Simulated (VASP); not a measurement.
Input of a VASP 6.6.1 run:

Contents of INCAR:

```
ALGO = Normal
EDIFF = 1E-6
ENCUT = 520
GGA = PE
ISIF = 2
ISMEAR = 0
LASPH = True
LCHARG = True
LELF = True
LREAL = False
LVHAR = True
LWAVE = False
NBANDS = 23
NELM = 100
PREC = Accurate
SIGMA = 0.01
```

Contents of KPOINTS:

```
k-points
0
Gamma
  8 8 8
```

Contents of POSCAR:

```
MgO2
1.0
   -2.0406731531      2.0406731531      2.4354760743
    2.0406731531     -2.0406731531      2.4354760743
    2.0406731531      2.0406731531     -2.4354760743
Mg O
2 4
Direct
    0.2500000000      0.2500000000      0.0000000000
    0.7500000000      0.7500000000      0.0000000000
    0.6234551385      0.1234551385      0.7469102770
    0.3765448615      0.8765448615      0.2530897230
    0.1234551385      0.3765448615      0.5000000000
    0.8765448615      0.6234551385      0.5000000000
```

Potentials or basis: VASP PAW PBE potentials, release 64 (Mg, O).

The run is started by

```bash
$ cat potpaw_PBE.64/Mg/POTCAR potpaw_PBE.64/O/POTCAR > POTCAR
$ mpirun -np 1 vasp_std > vasp.out
```

Predict the pressure.

70.1 GPa.

Predict the largest force.

0.233 eV/Å.

Estimate the band gap on the k mesh.

3.56 eV, indirect (least direct gap 4.50 eV).

Forces on the atoms (eV/Å):
```
Mg   0.000  0.000  0.000
Mg   0.000  0.000  0.000
O    0.165  0.165  0.000
O   -0.165 -0.165  0.000
O   -0.165  0.165  0.000
O    0.165 -0.165  0.000
```

Caveat: the pressure on the cell as given is tens of GPa. A k mesh can miss the band edges.

Run time: the PBE single point behind this (6 atoms in its input) took 33 s of wall time on one MPI rank of Intel Xeon Platinum 8559C (Emerald Rapids). The host was shared with other jobs, which can slow a run.
